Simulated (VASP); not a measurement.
# CaS in VASP: one cell, several levels of theory

CaS in the CsCl-type structure, under +5.4 % strain along [111] alone is computed at one geometry. Runs: PBE, r2SCAN. This is a trial cell built on a prototype, not taken from a measured structure, and it needn't be the compound's ground state.

Program: VASP 6.6.1. PAW datasets, plane waves. Spin-unpolarised throughout. Whether this structure exists isn't addressed.

## Step 1: The structure to begin with

The cell comes from an earlier relaxation with r2SCAN in another program, then strained, with the atoms relaxed again.

It is trigonal, R-3m (No. 166); a = 4.917 Å, c = 6.350 Å in the conventional setting, 22.16 Å³ an atom. Around Ca lie 8 S at 3.03–3.17 Å; around S lie 8 Ca at 3.03–3.17 Å.

As a file:

```
CELL_PARAMETERS angstrom
3.53991 0.06305 0.06305
0.06305 3.53991 0.06305
0.06305 0.06305 3.53991
ATOMIC_POSITIONS crystal
Ca 0.00000 0.00000 0.00000
S 0.50000 0.50000 0.50000
```

## Step 2: Single point with PBE

Input file INCAR:

```
ENCUT = 520.000000
SIGMA = 0.020000
EDIFF = 1.00e-07
GGA = PE
PREC = Accurate
IBRION = -1
ISIF = 2
ISMEAR = -1
NBANDS = 15
NELM = 120
NSW = 0
LASPH = .TRUE.
LCHARG = .FALSE.
LWAVE = .FALSE.
LREAL = .FALSE.
```

Input file KPOINTS:

```
KPOINTS created by Atomic Simulation Environment
0
Gamma
8 8 8
0 0 0
```

Input file KPOINTS_OPT:

```
special points
5
Reciprocal
0.0000000000 0.0000000000 0.0000000000 1
0.0000000000 0.5000000000 0.0000000000 1
0.5000000000 0.5000000000 0.0000000000 1
0.5000000000 0.5000000000 0.5000000000 1
0.0000000000 0.5000000000 0.5000000000 1
```

Input file POSCAR:

```
Ca S
 1.0000000000000000
     3.5399125780000000    0.0630471596000000    0.0630471596000000
     0.0630471596000000    3.5399125780000000    0.0630471596000000
     0.0630471596000000    0.0630471596000000    3.5399125780000000
 Ca  S
   1   1
Cartesian
  0.0000000000000000  0.0000000000000000  0.0000000000000000
  1.8330034486000000  1.8330034486000000  1.8330034485999998
```

The run uses the recommended PBE PAW datasets (16 valence electrons a neutral cell).

Started as:

```bash
$ mpirun -np 1 vasp_std
```

Printed to the terminal (iteration lines stand in OSZICAR):

```text
POSCAR found type information on POSCAR CaS
 POSCAR found :  2 types and       2 ions
 LDA part: xc-table for (Slater+PW92), standard interpolation
 POSCAR, INCAR and KPOINTS ok, starting setup
 FFT: planning ... GRIDC
 FFT: planning ... GRID_SOFT
 FFT: planning ... GRID
 WAVECAR not read
 entering main loop
 Start KPOINTS_OPT (optional k-point list driver)
k-point batch [1-5\5]
```

OSZICAR:

```text
N       E                     dE             d eps       ncg     rms          rms(c)
DAV:   1     0.108220871660E+03    0.10822E+03   -0.76102E+03  1950   0.101E+03
DAV:   2    -0.514677247284E+01   -0.11337E+03   -0.10620E+03  2384   0.250E+02
DAV:   3    -0.970445283341E+01   -0.45577E+01   -0.44745E+01  2659   0.476E+01
DAV:   4    -0.989774376282E+01   -0.19329E+00   -0.19321E+00  2713   0.880E+00
DAV:   5    -0.989908413859E+01   -0.13404E-02   -0.13403E-02  2707   0.806E-01    0.542E+00
DAV:   6    -0.962352395161E+01    0.27556E+00   -0.34241E-01  2335   0.353E+00    0.346E+00
DAV:   7    -0.961020634967E+01    0.13318E-01   -0.10230E-01  2622   0.210E+00    0.180E+00
DAV:   8    -0.961325652060E+01   -0.30502E-02   -0.28440E-02  2078   0.118E+00    0.417E-01
DAV:   9    -0.961229405472E+01    0.96247E-03   -0.20811E-03  2517   0.372E-01    0.776E-02
DAV:  10    -0.961252328487E+01   -0.22923E-03   -0.27862E-04  2520   0.110E-01    0.396E-02
DAV:  11    -0.961255551070E+01   -0.32226E-04   -0.47287E-05  2426   0.513E-02    0.154E-02
DAV:  12    -0.961255567157E+01   -0.16087E-06   -0.13010E-06  2453   0.115E-02    0.103E-02
DAV:  13    -0.961255578315E+01   -0.11158E-06   -0.10294E-06  2545   0.646E-03    0.128E-03
DAV:  14    -0.961255559448E+01    0.18867E-06   -0.48515E-08  1402   0.205E-03    0.223E-04
DAV:  15    -0.961255557630E+01    0.18181E-07   -0.49122E-09  1206   0.694E-04
   1 F= -.96125556E+01 E0= -.96125556E+01  d E =-.167628E-13
       N       E                     dE             ncg
DAV:   1     0.145037271997E+04   -0.26560E+04      150
DAV:   2     0.863051907862E+03   -0.58732E+03      185
DAV:   3     0.840588051888E+03   -0.22464E+02      178
DAV:   4     0.839682185002E+03   -0.90587E+00      233
DAV:   5     0.839676752838E+03   -0.54322E-02      185
DAV:   6     0.839676600454E+03   -0.15238E-03      210
DAV:   7     0.839676598571E+03   -0.18831E-05      193
DAV:   8     0.839676598512E+03   -0.58605E-07      183
```

The lines after F= are the extra pass for the points of KPOINTS_OPT, at fixed density; their E is not a total energy.

From OUTCAR:

```text
k-points           NKPTS =     65   k-points in BZ     NKDIM =     65   number of bands    NBANDS=     15

   NELECT =      16.0000    total number of electrons

   dimension x,y,z NGX =    28 NGY =   28 NGZ =   28
   dimension x,y,z NGXF=    56 NGYF=   56 NGZF=   56

  energy-cutoff  :      520.00
  volume of cell :       44.32
      direct lattice vectors                 reciprocal lattice vectors
     3.539912578  0.063047160  0.063047160     0.282669044 -0.004946345 -0.004946345
     0.063047160  3.539912578  0.063047160    -0.004946345  0.282669044 -0.004946345
     0.063047160  0.063047160  3.539912578    -0.004946345 -0.004946345  0.282669044

 k-points in reciprocal lattice and weights: KPOINTS created by Atomic Simulation Env
   0.00000000  0.00000000  0.00000000       0.002
   0.12500000 -0.00000000 -0.00000000       0.012
   0.25000000 -0.00000000 -0.00000000       0.012
   0.37500000 -0.00000000 -0.00000000       0.012
   0.50000000 -0.00000000 -0.00000000       0.006
   0.12500000  0.12500000 -0.00000000       0.012
   0.25000000  0.12500000 -0.00000000       0.023
   0.37500000  0.12500000 -0.00000000       0.023
[... 57 more k-points ...]

 E-fermi :   4.7320

 k-point     1 :       0.0000    0.0000    0.0000
  band No.  band energies     occupation
      1     -36.6451      2.00000
      2     -17.5650      2.00000
      3     -17.5496      2.00000
      4     -17.5496      2.00000
      5      -8.1167      2.00000
      6       3.4593      2.00000
      7       3.4593      2.00000
      8       3.6193      2.00000
      9       5.7921      0.00000
     10       5.7921      0.00000
     11       7.0575      0.00000
     12       9.1377      0.00000
     13       9.1377      0.00000
     14       9.3849      0.00000
     15      14.0014      0.00000

 k-point     2 :       0.1250   -0.0000   -0.0000
  band No.  band energies     occupation
      1     -36.6426      2.00000
      2     -17.5906      2.00000
      3     -17.5553      2.00000
      4     -17.5464      2.00000
      5      -8.0162      2.00000
      6       2.5968      2.00000
      7       3.4165      2.00000
      8       3.5554      2.00000
      9       5.9084      0.00000
     10       6.3284      0.00000
     11       7.7318      0.00000
     12       9.2066      0.00000
     13       9.2318      0.00000
     14       9.4018      0.00000
     15      13.5782      0.00000

 k-point     3 :       0.2500   -0.0000   -0.0000
  band No.  band energies     occupation
      1     -36.6365      2.00000
      2     -17.6709      2.00000
      3     -17.5495      2.00000
      4     -17.5387      2.00000
      5      -7.7567      2.00000
      6       1.2105      2.00000
      7       3.3135      2.00000
      8       3.5153      2.00000
      9       6.2235      0.00000
     10       7.2710      0.00000
     11       8.8616      0.00000
     12       9.3996      0.00000
     13       9.5115      0.00000
     14       9.5331      0.00000
     15      12.6146      0.00000

 k-point     4 :       0.3750   -0.0000   -0.0000
  band No.  band energies     occupation
      1     -36.6303      2.00000
      2     -17.7505      2.00000
      3     -17.5426      2.00000
      4     -17.5310      2.00000
      5      -7.4669      2.00000
      6       0.1639      2.00000
      7       3.2112      2.00000
      8       3.4737      2.00000
      9       6.6110      0.00000
     10       8.4807      0.00000
     11       9.2995      0.00000
     12       9.6544      0.00000
     13       9.9106      0.00000
     14       9.9198      0.00000
     15      11.6715      0.00000

 k-point     5 :       0.5000   -0.0000   -0.0000
  band No.  band energies     occupation
      1     -36.6278      2.00000
      2     -17.7831      2.00000
      3     -17.5398      2.00000
      4     -17.5278      2.00000
      5      -7.3351      2.00000
      6      -0.2280      2.00000
      7       3.1691      2.00000
      8       3.4554      2.00000
      9       6.8058      0.00000
     10       9.2805      0.00000
     11       9.6518      0.00000
     12       9.6587      0.00000
     13       9.8202      0.00000
     14      10.1441      0.00000
     15      11.2635      0.00000

 k-point     6 :       0.1250    0.1250   -0.0000
  band No.  band energies     occupation
      1     -36.6401      2.00000
      2     -17.5954      2.00000
      3     -17.5750      2.00000
      4     -17.5476      2.00000
      5      -7.9312      2.00000
      6       2.5414      2.00000
      7       2.8172      2.00000
      8       3.4993      2.00000
      9       6.1623      0.00000
     10       6.6926      0.00000
     11       8.0375      0.00000
     12       8.9498      0.00000
     13       9.3823      0.00000
     14       9.6409      0.00000
     15      13.6911      0.00000

 k-point     7 :       0.2500    0.1250   -0.0000
  band No.  band energies     occupation
      1     -36.6340      2.00000
      2     -17.6661      2.00000
      3     -17.5745      2.00000
      4     -17.5406      2.00000
      5      -7.6963      2.00000
      6       1.3289      2.00000
      7       2.8202      2.00000
      8       3.4881      2.00000
      9       6.4344      0.00000
     10       7.5390      0.00000
     11       8.5436      0.00000
     12       8.8983      0.00000
     13       9.5684      0.00000
     14      10.1960      0.00000
     15      13.0376      0.00000

 k-point     8 :       0.3750    0.1250   -0.0000
  band No.  band energies     occupation
      1     -36.6279      2.00000
      2     -17.7438      2.00000
      3     -17.5671      2.00000
      4     -17.5331      2.00000
      5      -7.4282      2.00000
      6       0.3212      2.00000
      7       2.8702      2.00000
      8       3.4659      2.00000
      9       6.6827      0.00000
     10       8.4860      0.00000
     11       8.9869      0.00000
     12       9.1282      0.00000
     13       9.5843      0.00000
     14      10.6897      0.00000
     15      12.2133      0.00000

 k-point     9 :       0.5000    0.1250   -0.0000
  band No.  band energies     occupation
      1     -36.6253      2.00000
      2     -17.7761      2.00000
      3     -17.5647      2.00000
      4     -17.5299      2.00000
      5      -7.2986      2.00000
      6      -0.0720      2.00000
      7       2.8612      2.00000
      8       3.4412      2.00000
      9       6.8395      0.00000
     10       8.8304      0.00000
     11       9.1979      0.00000
     12       9.4414      0.00000
     13       9.6904      0.00000
     14      10.9558      0.00000
     15      11.8119      0.00000

 k-point    10 :      -0.3750    0.1250    0.0000
  band No.  band energies     occupation
      1     -36.6278      2.00000
      2     -17.7445      2.00000
      3     -17.5692      2.00000
      4     -17.5328      2.00000
      5      -7.4087      2.00000
      6       0.2793      2.00000
      7       2.8125      2.00000
      8       3.4298      2.00000
      9       6.7940      0.00000
     10       8.4908      0.00000
     11       8.8174      0.00000
     12       9.1745      0.00000
     13       9.8637      0.00000
     14      10.8591      0.00000
     15      12.1484      0.00000

 k-point    11 :      -0.2500    0.1250    0.0000
  band No.  band energies     occupation
      1     -36.6339      2.00000
      2     -17.6665      2.00000
      3     -17.5783      2.00000
      4     -17.5401      2.00000
      5      -7.6713      2.00000
      6       1.2538      2.00000
      7       2.7443      2.00000
      8       3.4414      2.00000
      9       6.5596      0.00000
     10       7.6199      0.00000
     11       8.3886      0.00000
     12       8.9750      0.00000
     13       9.8304      0.00000
     14      10.3641      0.00000
     15      12.8832      0.00000

 k-point    12 :      -0.1250    0.1250    0.0000
  band No.  band energies     occupation
      1     -36.6400      2.00000
      2     -17.5890      2.00000
      3     -17.5845      2.00000
      4     -17.5471      2.00000
      5      -7.9150      2.00000
      6       2.4157      2.00000
      7       2.8165      2.00000
      8       3.4679      2.00000
      9       6.2284      0.00000
     10       6.7870      0.00000
     11       7.9495      0.00000
     12       9.0547      0.00000
     13       9.5600      0.00000
     14       9.6584      0.00000
     15      13.5417      0.00000

[... the tables of k-points 13 to 65 left out ...]

  Total       -0.5861474     -0.5861474     -0.5861474      0.0873826      0.0873826      0.0873826
  in kB      -21.1908515    -21.1908515    -21.1908515      3.1591229      3.1591229      3.1591229
  external PRESSURE =     -21.1908515 kB  Pullay stress =       0.0000000 kB

 POSITION                                       TOTAL-FORCE (eV/Angst)
 -----------------------------------------------------------------------------------
      0.00000      0.00000      0.00000        -0.000000     -0.000000      0.000000
      1.83300      1.83300      1.83300         0.000000      0.000000     -0.000000
 -----------------------------------------------------------------------------------
    total drift:                               -0.000000      0.000000      0.000000

  FREE ENERGIE OF THE ION-ELECTRON SYSTEM (eV)
  ---------------------------------------------------
  free  energy   TOTEN  =        -9.6125555763 eV

  energy  without entropy=       -9.6125555763  energy(sigma->0) =       -9.61255558
```

Run time: 43 s. Hardware: 1 MPI rank of Intel Xeon Platinum 8488C, shared host; peak memory 0.2 GiB.

The levels at the points of KPOINTS_OPT are read from vasprun.xml.

Near the gap, in eV above the top of the last filled band v; c is the band after it:

```tsv
point	v−1	v	c	c+1
Γ	-0.74	-0.58	1.59	1.59
X	-1.03	-0.74	2.61	5.08
M	-3.03	0.00	1.41	3.42
R	-3.31	-3.31	4.40	4.96
```

PBE gives a direct gap of 1.41 eV at M. Pressure: -2.12 GPa; the forces vanish within 0.01 eV/Å.

[end of part 1 of 2]
